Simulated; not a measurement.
GaBAs2 as one 8-atom ordering on the zincblende lattice, 8 atoms and 92 valence electrons in a cell of about 145 Å³, was run 7 times in a plane-wave code, each time on 4 threads of AMD EPYC (Zen 3) (shared host).

| run | k mesh | irreducible k | cutoff (eV) | plane waves | bands | SCF iterations | wall time | peak host memory (GiB) |
| --- | --- | --- | --- | --- | --- | --- | --- | --- |
| relaxation, PBE | 8×8×8 | 65 | 420 | 2909 | 56 | 57 | ? | ? |
| relaxation, r2SCAN | 8×8×8 | 65 | 500 | 3699 | 56 | 36 | 2.6 min | 1.1 |
| bands, PBE | 8×8×8 | 65 | 420 | 2831 | 52 | 8 | ? | ? |
| single point, r2SCAN | 8×8×8 | 65 | 500 | 3699 | 52 | 8 | 45 s | 1.1 |
| single point, HSE06 | 4×4×4 | 13 | 420 | 2831 | 52 | 26 | 7.3 min | 3 |
| single point, PBE+SOC | 8×8×8 | 65 | 420 | 2831 | 104 | 11 | ? | ? |
| single point, PBE0 | 4×4×4 | 13 | 420 | 2831 | 52 | 28 | 6.5 min | 3 |

Task: Estimate the missing times and memories.

Result:
```json
{"run": "relaxation, PBE", "wall time": "2.9 min", "peak host memory (GiB)": "0.78"}
{"run": "bands, PBE", "wall time": "32 s", "peak host memory (GiB)": "0.87"}
{"run": "single point, PBE+SOC", "wall time": "2.7 min", "peak host memory (GiB)": "2.6"}
```

Only the levels marked +SOC include spin-orbit coupling.
